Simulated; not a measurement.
System: NiF2, 6 atoms in the cell.

Computed with a development build, PBE+U, plane waves, PAW datasets (earlier set, tuned by hand).

Cutoff 1050 eV; k-mesh 4×4×6 Γ-centred; fixed occupations; starting moments Ni1 2, Ni2 -2 μB; U(eff) = 6 eV on Ni d (Dudarev, default projectors).

```xyz
6
Lattice="4.6500 0.0000 0.0000 0.0000 4.6500 0.0000 0.0000 0.0000 3.0840" Properties=species:S:1:pos:R:3 pbc="T T T"
Ni    0.0000    0.0000    0.0000
Ni    2.3250    2.3250    1.5420
F     1.4136    1.4136    0.0000
F     3.2364    3.2364    0.0000
F     3.7386    0.9114    1.5420
F     0.9114    3.7386    1.5420
```

Forces on the other atoms:

```
atom  Fx (eV/Å)  Fy (eV/Å)  Fz (eV/Å)
 Ni1      0.000      0.000      0.000
 Ni2      0.000      0.000      0.000
  F4      0.072      0.072      0.000
  F6      0.072     -0.072      0.000
```

What forces (eV/Å) act on F3 and F5, and what is the pressure?

F3: (-0.072, -0.072, 0.000); F5: (-0.072, 0.072, 0.000). The pressure is 7.45 GPa.

The stress includes the program's correction for the finite plane-wave basis.

With open shells the self-consistent state may not be the lowest one.
